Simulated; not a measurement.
Thermal properties of InP from its phonons

Method: DFT PBE, scalar-relativistic, plane waves, PAW. Plane waves to 420 eV; Γ-centred k mesh 6×6×8; fixed occupations. No spin polarisation. Phonons by linear response, acoustic sum rule imposed.

The cell, relaxed at this level:
```
CELL_PARAMETERS angstrom
7.27667 0.00000 0.00000
0.00000 7.27667 0.00000
0.00000 0.00000 4.21574
ATOMIC_POSITIONS crystal
In 0.67815 0.67815 0.00000
In 0.82185 0.17815 0.50000
In 0.32185 0.32185 0.00000
In 0.17815 0.82185 0.50000
P 0.81952 0.81952 0.50000
P 0.68048 0.31952 0.00000
P 0.18048 0.18048 0.50000
P 0.31952 0.68048 0.00000
```

The cell was found from a structure generator's guess, not taken from experiment. The q mesh is coarse, so values between its points are rough.

Force constants from linear response on a 1×1×2 q mesh, interpolated to a fine mesh.

Phonon density of states, in bins of 5 cm⁻¹:
(bin centre (cm⁻¹), share of modes (%)): (2.5, 0.0), (7.5, 0.0), (12.5, 0.1), (17.5, 0.1), (22.5, 0.3), (27.5, 0.5), (32.5, 0.8), (37.5, 1.3), (42.5, 1.7), (47.5, 1.8), (52.5, 2.5), (57.5, 3.1), (62.5, 2.8), (67.5, 3.5), (72.5, 5.2), (77.5, 3.7), (82.5, 2.9), (87.5, 2.9), (92.5, 1.6), (97.5, 0.4), (102.5, 0.4), (107.5, 0.5), (112.5, 0.7), (117.5, 0.7), (122.5, 0.8), (127.5, 0.9), (132.5, 1.5), (137.5, 3.0), (142.5, 2.6), (147.5, 1.9), (152.5, 0.8), (157.5, 0.5), (162.5, 0.3), (167.5, 0.2), (172.5, 0.0), (177.5, 0.0), (182.5, 0.0), (187.5, 0.0), (192.5, 0.0), (197.5, 0.0), (202.5, 0.0), (207.5, 0.0), (212.5, 0.0), (217.5, 0.0), (222.5, 0.0), (227.5, 0.2), (232.5, 0.4), (237.5, 0.7), (242.5, 1.1), (247.5, 2.9), (252.5, 3.7), (257.5, 1.8), (262.5, 1.9), (267.5, 2.1), (272.5, 1.4), (277.5, 0.5), (282.5, 0.0), (287.5, 0.0), (292.5, 0.0), (297.5, 2.6), (302.5, 9.7), (307.5, 5.7), (312.5, 2.4), (317.5, 2.4), (322.5, 1.9), (327.5, 0.4), (332.5, 5.4), (337.5, 2.5), (342.5, 0.3)

Task: What is the zero-point energy per atom?

Result: 35.5 meV.

Task: How large are the vibrational entropy and heat capacity at 300 K?

Result: S = 4.07 k_B and C_V = 2.75 k_B per atom, 92 % of the Dulong–Petit value.

Task: Tabulate them against temperature.

Result:
```csv
T (K),F_vib (meV/atom),S (k_B/atom),C_V (k_B/atom)
100,29.8,1.53,1.71
200,10.0,3.01,2.49
300,-20.8,4.07,2.75
400,-59.5,4.88,2.85
500,-104.4,5.52,2.90
600,-154.3,6.05,2.93
700,-208.5,6.51,2.95
800,-266.3,6.90,2.96
900,-327.3,7.25,2.97
1000,-391.2,7.56,2.97
```

Timing: the PBE phonon run behind this took 5.1 min on 4 threads of Intel Xeon 6975P-C (Granite Rapids), with a peak memory of 6 GiB. The command was `dft run input.yaml --threads 4 --pin off --max-ram 8192MiB --backend cpu --events-out ev --progress --plain --runs-dir out`. The host was shared with other jobs. The program was a development build.
